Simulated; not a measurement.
This trial cell of Zr5Cl was written down by chemical analogy (P-3m1, No. 164). Its size is a guess.

```cif
data_structure
_symmetry_space_group_name_H-M 'P-3m1'
_symmetry_Int_Tables_number 164
_cell_length_a 3.2200
_cell_length_b 3.2200
_cell_length_c 15.4000
_cell_angle_alpha 90.000
_cell_angle_beta 90.000
_cell_angle_gamma 120.000
_cell_volume 138.28
loop_
_atom_site_label
_atom_site_type_symbol
_atom_site_symmetry_multiplicity
_atom_site_Wyckoff_symbol
_atom_site_fract_x
_atom_site_fract_y
_atom_site_fract_z
_atom_site_occupancy
Zr1 Zr 2 d 0.33333 0.66667 0.16667 1
Zr2 Zr 2 d 0.66667 0.33333 0.33333 1
Zr3 Zr 1 b 0.00000 0.00000 0.50000 1
Cl1 Cl 1 a 0.00000 0.00000 0.00000 1
```

Computed with DFT PBE, scalar-relativistic, plane waves, PAW. Cutoff 420 eV, Gaussian smearing, Γ-centred meshes. Cell and atoms relax first on a coarse mesh, the cell is then made exact in the group found at 0.06 to 0.08 Å, and last on a converged mesh; the steps can't lower the symmetry of their start. No spin polarisation.

A guess keeps its type if space group and coordination stay and the shape of the cell changes little (axis ratios within about 15 %, angles within 6°); the volume may change.

Task: Does it keep its structure type, or change into something else?

Result: It keeps its type. The symmetry stays P-3m1 (No. 164). The volume per atom shrinks by 3.7 %, from 23.0 to 22.2 Å³. The shortest distance goes from 3.17 Å (Zr–Cl and Zr–Zr) to 2.88 Å (Zr–Cl). The ratio c/a of the conventional cell changes by a factor of 0.94. Counting neighbours within 15 % of an atom's shortest distance, the start has Cl 12, Zr 12 and the end Cl 12, Zr 12.

The zero of energy is the elements' standard structures at the same level (Cl₂ as a molecule); no fitted shifts are applied.

Task: At what energy does it end?

Result: −0.23 eV/atom.

The last run used a 12×12×2 mesh (in the run's order of axes) for its 6-atom cell and Gaussian smearing of 0.10 eV. Symmetry constrained the relaxation, so the result can be a saddle point. Another cell of the same search, in P-6m2, lies 62 meV/atom lower, so this cell isn't the stable form at this level.

Wall time of the runs with 6 atoms in the input, where recorded: PBE single point, 28 s; PBE cell relaxation (3 runs), 26 s to 2 min each. They ran on one thread of Intel Xeon at 2.5 GHz (Skylake/Cascade Lake). Launch command: `dft run input.yaml --threads 1 --pin off --max-ram 2560MiB --backend cpu --events-out ev --progress --plain --runs-dir out`. This isn't a like-for-like benchmark. The hosts were shared with other jobs. The program was a development build.
